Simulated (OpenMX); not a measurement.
TePt:

```xyz
2
Lattice="3.9549 0.0000 0.0000 -1.9774 3.4250 0.0000 0.0000 0.0000 3.8598" Properties=species:S:1:pos:R:3 pbc="T T T"
Pt    0.0000    0.0000    0.0000
Te    1.9774    1.1417    1.9299
```

Measurements of this composition are mostly on another form, of space group No. 166.

Base run:

* Program: OpenMX 3.8.5
* Functional: PBE
* Dispersion: D4
* Potentials or basis: OpenMX 2013 PBE set, Pt7.0-s3p2d2f1, Te7.0-s3p2d2f1, grid cutoff 500 Ry
* k mesh: 7 × 7 × 5
* Occupations: fermi-dirac, width 0.05 eV
* Spin: no spin polarisation

Its results: band gap on the k mesh none (metal or under the smearing width); pressure -13.6 GPa; largest force 0.005 eV/Å.

The run is repeated on the same cell with these changes: dispersion from D4 to none. What comes out?

Band gap on the k mesh none (metal or under the smearing width); pressure -10.4 GPa; largest force 0.005 eV/Å.

Dispersion adds attraction, which lowers the pressure at fixed volume and, as a term added to the energy, leaves the levels alone.

Caveats: the basis of atomic orbitals isn't converged, which shifts pressures, moduli and gaps; pairwise dispersion overbinds metals, which lowers pressure and volume (some runs).

Not every run made on this cell is shown here.

Wall times with 2 atoms in the input: PBE+D4 single point, 2.6 min; PBE single point, 2.8 min. They ran on one thread of Intel Xeon Platinum 8488C (Sapphire Rapids). Each time covers all that its run computed. The hosts were shared with other jobs.
